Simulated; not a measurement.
The calculation used DFT PBE, scalar-relativistic, plane waves, PAW. Cutoff 420 eV, Γ-centred meshes of about 0.25 Å⁻¹ or finer for metals and 0.3 Å⁻¹ for insulators (2π included), Gaussian smearing. No spin polarisation.

All energies are static (0 K, no zero-point motion).

Two forms of TiMo were relaxed alike.

A.

```cif
data_structure
_symmetry_space_group_name_H-M 'P4/nmm:1'
_symmetry_Int_Tables_number 129
_cell_length_a 3.1539
_cell_length_b 3.1539
_cell_length_c 6.5338
_cell_angle_alpha 90.000
_cell_angle_beta 90.000
_cell_angle_gamma 90.000
_cell_volume 64.99
loop_
_atom_site_label
_atom_site_type_symbol
_atom_site_symmetry_multiplicity
_atom_site_Wyckoff_symbol
_atom_site_fract_x
_atom_site_fract_y
_atom_site_fract_z
_atom_site_occupancy
Ti1 Ti 2 c 0.50000 0.00000 0.86192 1
Mo1 Mo 2 c 0.50000 0.00000 0.38441 1
```

B.

```cif
data_structure
_symmetry_space_group_name_H-M 'Cmmm'
_symmetry_Int_Tables_number 65
_cell_length_a 3.1778
_cell_length_b 4.6717
_cell_length_c 4.2998
_cell_angle_alpha 90.000
_cell_angle_beta 90.000
_cell_angle_gamma 90.000
_cell_volume 63.83
loop_
_atom_site_label
_atom_site_type_symbol
_atom_site_symmetry_multiplicity
_atom_site_Wyckoff_symbol
_atom_site_fract_x
_atom_site_fract_y
_atom_site_fract_z
_atom_site_occupancy
Ti1 Ti 2 c 0.50000 0.00000 0.50000 1
Mo1 Mo 2 a 0.00000 0.00000 0.00000 1
```

**Question.** Which is lower in energy, and by how much?

**Answer.** They are level within the accuracy (5 meV/atom apart, with B the lower in these runs). A has Ti and Mo ordered on bcc sites, space group P4/nmm (No. 129), 16.2 Å³/atom and no gap on its mesh; B has Ti and Mo ordered on bcc sites, space group Cmmm (No. 65), 16.0 Å³/atom and no gap. Counting all near atoms (those within 1.25 times the shortest distance at each site; a plus sign parts nearer from farther groups), A has Ti 14, Mo 8+5 and B has Ti 8+6, Mo 8+6. In A, Ti has 4 Mo at 2.75 Å, 4 Ti at 2.87 Å, 1 Mo at 3.12 Å, 4 Ti at 3.15 Å and 1 Mo at 3.41 Å; Mo is surrounded by 4 Mo at 2.69 Å, 4 Ti at 2.75 Å, 1 Ti at 3.12 Å, 4 Mo at 3.15 Å and 1 Ti at 3.41 Å. In B, Ti has 4 Mo at 2.67 Å, 4 Ti at 2.83 Å, 4 Mo at 3.17 Å and 2 Ti at 3.18 Å; Mo is surrounded by 4 Ti at 2.67 Å, 4 Mo at 2.83 Å, 4 Ti at 3.17 Å and 2 Mo at 3.18 Å. Both come from trial cells of a structure search.

The k mesh leaves some 4 meV/atom of noise in the energy of each metallic cell. Trial moments fell under 0.15 μB along the way in P4/nmm and Cmmm; another start might hold them. With atoms moved at random, B came back. A had no clear such test and can be a saddle point.

Wall-clock times, where recorded: PBE single point (2 runs, 2 to 4 atoms), 7.7 to 18 s each on one thread; PBE cell relaxation (2 runs, 2 to 4 atoms), 94 s to 2 min each on one thread; PBE phonon run, 33 min on 3 threads. They ran on Arm Neoverse V1. Launch command of the longest: `dft run input.yaml --threads 3 --pin off --max-ram 7680MiB --backend cpu --events-out ev --progress --plain --runs-dir out`. Each time covers all that its run computed. The hosts were shared with other jobs. The program was a development build.
